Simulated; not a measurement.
Level of theory: DFT PBE, scalar-relativistic, plane waves, PAW. Cutoff 420 eV, Γ-centred meshes of about 0.25 Å⁻¹ or finer for metals and 0.3 Å⁻¹ for insulators (2π included), Gaussian smearing. No spin polarisation.

Relaxed forms of BaZrO3:

Cell 1.

```cif
data_structure
_symmetry_space_group_name_H-M 'Cmcm'
_symmetry_Int_Tables_number 63
_cell_length_a 4.1424
_cell_length_b 12.7863
_cell_length_c 6.3521
_cell_angle_alpha 90.000
_cell_angle_beta 90.000
_cell_angle_gamma 90.000
_cell_volume 336.44
loop_
_atom_site_label
_atom_site_type_symbol
_atom_site_symmetry_multiplicity
_atom_site_Wyckoff_symbol
_atom_site_fract_x
_atom_site_fract_y
_atom_site_fract_z
_atom_site_occupancy
Ba1 Ba 4 c 0.00000 0.80944 0.25000 1
Zr1 Zr 4 c 0.50000 0.97595 0.75000 1
O1 O 4 c 0.00000 0.99255 0.75000 1
O2 O 8 f 0.50000 0.88292 0.48648 1
```

Cell 2.

```cif
data_structure
_symmetry_space_group_name_H-M 'Pm-3m'
_symmetry_Int_Tables_number 221
_cell_length_a 4.2274
_cell_length_b 4.2274
_cell_length_c 4.2274
_cell_angle_alpha 90.000
_cell_angle_beta 90.000
_cell_angle_gamma 90.000
_cell_volume 75.54
loop_
_atom_site_label
_atom_site_type_symbol
_atom_site_symmetry_multiplicity
_atom_site_Wyckoff_symbol
_atom_site_fract_x
_atom_site_fract_y
_atom_site_fract_z
_atom_site_occupancy
Ba1 Ba 1 b 0.50000 0.50000 0.50000 1
Zr1 Zr 1 a 0.00000 0.00000 0.00000 1
O1 O 3 d 0.50000 0.00000 0.00000 1
```

Cell 3.

```cif
data_structure
_symmetry_space_group_name_H-M 'P-31m'
_symmetry_Int_Tables_number 162
_cell_length_a 5.7262
_cell_length_b 5.7262
_cell_length_c 10.5085
_cell_angle_alpha 90.000
_cell_angle_beta 90.000
_cell_angle_gamma 120.000
_cell_volume 298.41
loop_
_atom_site_label
_atom_site_type_symbol
_atom_site_symmetry_multiplicity
_atom_site_Wyckoff_symbol
_atom_site_fract_x
_atom_site_fract_y
_atom_site_fract_z
_atom_site_occupancy
Ba1 Ba 2 e 0.00000 0.00000 0.70577 1
Zr1 Zr 2 d 0.33333 0.66667 0.50000 1
O1 O 6 k 0.39148 0.39148 0.61177 1
```

Question: Order them by Kohn–Sham gap, widest first, and say which is lowest in energy.

Answer: Gaps on the mesh: 3.18 eV for cell 2, 2.73 eV for cell 1, 1.79 eV for cell 3. Lowest in energy is cell 2; cell 1 lies 201 meV/atom higher and cell 3 lies 245 meV/atom higher. The lowest form also has the widest gap. Counting O atoms around Ba and Zr (those within 1.25 times the shortest such distance or 1.15 times the sum of covalent radii, 1.27 where that leaves under three; a plus sign parts nearer from farther groups): cell 1 (Cmcm, 16.8 Å³/atom) has Ba 5+2, Zr 4+2; cell 2 (cubic perovskite type, Pm-3m, 15.1 Å³/atom) has Ba 12, Zr 6; cell 3 (P-31m, 29.8 Å³/atom) has Ba 3, Zr 6.

Gaps are read on each cell's k mesh and can be smaller between its points; Kohn–Sham gaps at this level usually fall short of measured ones. Weakly bound directions are ill-defined at this level, which has no dispersion term (P-31m), and this can change margins and order among such cells. Cell 2 has imaginary phonons (to 52i cm⁻¹), so it is a saddle point at this level. A kick in its own cell came back all the same. Other cells relaxed within their symmetry can be saddle points. Some types were kept out of the candidates beforehand, so the set may lack a known form.

The cubic perovskite wins clearly over both alternatives, as expected for BaZrO3, where Ba is large enough to fill the cuboctahedral site of a corner-sharing ZrO6 framework. Zr keeps roughly octahedral surroundings throughout, so the energy penalty probably stems mainly from Ba, whose oxygen shell shrinks from 12 to 5+2 to 3, and from edge-sharing octahedra that bring the Zr ions closer together.

The gap falls in the same order. It normally separates O 2p from empty Zr 4d states, and a poorer Madelung field in the open cells should bring the two closer. In the P-31m cell, Ba ions face each other across an empty interlayer region, which suggests that Ba-derived states also lower the conduction edge.

The imaginary modes of the cubic cell are probably zone-boundary octahedral tilts. A cell with one formula unit cannot host these, so its return after the kick does not count against them. A slightly tilted perovskite may therefore lie lower still, without changing the preference for the perovskite framework over the other two.

Wall-clock times, where recorded: PBE cell relaxation (3 runs, 5 to 10 atoms), 14 s to 2.4 min each on one thread; PBE phonon run, 2.2 min on 3 threads. They ran on Intel Xeon at 2.7 GHz. Launch command of the longest: `dft run input.yaml --threads 1 --pin off --max-ram 2560MiB --backend cpu --events-out ev --progress --plain --runs-dir out`. This isn't a like-for-like benchmark. The machines were shared, so the times are rough. The program was a development build.
